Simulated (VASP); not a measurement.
The system is VS2.

```
CELL_PARAMETERS angstrom
3.46416 0.00000 0.00000
-1.73208 3.00005 0.00000
0.00000 0.00000 5.58840
ATOMIC_POSITIONS crystal
V 0.00000 0.00000 0.00000
S 0.33333 0.66667 0.25200
S 0.66667 0.33333 0.74800
```

The cell was built by a generator and isn't the measured one.

```yaml
Program: VASP 6.6.1
Task: relaxation of cell and atoms
Functional: PW91
Potentials_or_basis: VASP PAW PBE potentials, release 64 (V_sv, S)
Cutoff: 600 eV
k_mesh: 7 × 7 × 4
Occupations: fermi-dirac, width 0.05 eV
Spin: collinear spin, ferromagnetic start
Starting_moments: "[2.0, 0.0, 0.0] μB"
```

At the start: pressure -8.4 GPa; volume 19.36 Å³/atom.

Task: Where does the relaxation end?

Result: Over 16 steps the energy falls by 112.9 meV/atom and the volume is 18.80 Å³/atom (-2.9 %); space group P-3m1 (No. 164, to 0.05 Å); moment 0.58 μB per cell.

The path:
```csv
step,energy change (eV),largest force (eV/Å),pressure (GPa),volume (Å³)
1,0.0000,0.7230,-8.41,58.08
2,-0.1230,1.3862,7.69,49.93
3,-0.1867,0.5168,0.56,52.72
4,-0.2766,0.2441,0.75,51.66
5,-0.3045,0.0241,1.19,50.82
6,-0.3049,0.0655,1.24,50.68
7,-0.3083,0.2970,-0.75,51.74
8,-0.3085,0.2453,-0.28,51.50
9,-0.3134,0.1957,-0.26,51.88
10,-0.3231,0.0480,-0.16,53.03
11,-0.3228,0.2604,0.34,55.37
12,-0.3259,0.1317,0.16,54.31
13,-0.3293,0.0790,-0.14,54.76
14,-0.3348,0.0784,-0.92,56.08
15,-0.3351,0.1174,-1.07,56.41
16,-0.3386,0.0129,0.04,56.41
```

Final structure:
```
V S
1.0
     3.19405    0.00000    0.00000
    -1.59702    2.76613    0.00000
     0.00000    0.00000    6.38475
V S
1 2
Direct
  0.00000 0.00000 0.00000
  0.33333 0.66667 0.22951
  0.66667 0.33333 0.77049
```

Caveat: the PAW data sets were made with another functional, which shifts forces and pressure a little; this functional lacks dispersion, which binds the layers, so the pressure and a relaxed spacing across them are unreliable.

Time and hardware: the PW91 cell relaxation behind this (3 atoms in its input) took 24 min of wall time on one MPI rank of Intel Xeon Platinum 8488C (Sapphire Rapids). Command: `mpirun -np 1 vasp_std > vasp.out`. The host was shared with other jobs.
